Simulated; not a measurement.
All numbers below come from an electronic-structure code, DFT PBE, scalar-relativistic, plane waves, PAW. All cells share a 420 eV cutoff and Γ-centred k meshes spaced at most about 0.3 Å⁻¹ (about 0.25 or finer for metals, 2π included). No spin polarisation.

Formation energies are uncorrected and refer to the elements' standard structures at the same level.

Temperature and zero-point effects are left out. Larger cells and other orderings weren't all tried, so the list isn't exhaustive.

A search for Zr₃TiB₄ gave 7 distinct relaxed structures. Coordination counts B atoms around Ti and Zr (those within 1.25 times the shortest such distance or 1.15 times the sum of covalent radii, 1.27 where that leaves under three; a plus sign parts nearer from farther groups; a slash parts the counts of unlike sites). Cells relaxed within their symmetry can be saddle points.

Question: What is the best candidate for Zr₃TiB₄?

Answer: The one with space group P-6m2 (No. 187), reached from: a cell proposed by chemical analogy. It has a = 3.124 Å, c = 12.256 Å, 13.0 Å³/atom, no gap on the mesh. Zr on a site of symmetry 3m has 6 B at 2.51 Å, 6 Zr at 3.12 Å, 3 Zr at 3.32 Å and 1 Ti at 3.34 Å; Zr on a site of symmetry -6m2 has 6 Zr at 3.12 Å and 6 Zr at 3.32 Å; Ti has 12 B at 2.40–2.41 Å, 6 Ti at 3.12 Å and 2 Zr at 3.34 Å; B on its first site is surrounded by 3 B at 1.80 Å, 3 Ti at 2.40 Å and 3 Zr at 2.51 Å; 1 more site not described. Its energy over the elements is −0.74 eV/atom. A negative formation energy is needed for stability but isn't enough: competing phases decide. An observed structure of this formula, if there is one, may be missing.

```
Zr Ti B
1.0
     3.12442    0.00000    0.00000
    -1.56221    2.70583    0.00000
     0.00000    0.00000   12.25597
Zr Ti B
3 1 4
Direct
  0.00000 0.00000 0.72739
  0.00000 0.00000 0.27261
  0.33333 0.66667 0.50000
  0.00000 0.00000 0.00000
  0.33333 0.66667 0.87027
  0.66667 0.33333 0.86999
  0.33333 0.66667 0.12973
  0.66667 0.33333 0.13001
```

Question: How much higher is the Pm structure with 12.9 Å³/atom and coordination Zr 6+1/7, Ti 6 (reached from: a cell proposed by chemical analogy)?

Answer: 43 meV/atom. It has no gap on its mesh. It holds B–B chains (shortest 1.85 Å).

Question: How much higher is the I4/mmm structure with 14.0 Å³/atom and coordination Zr 6, Ti 6 (reached from: Y4SiS3 type (I4/mmm))?

Answer: 0.41 eV/atom. It has no gap on its mesh.
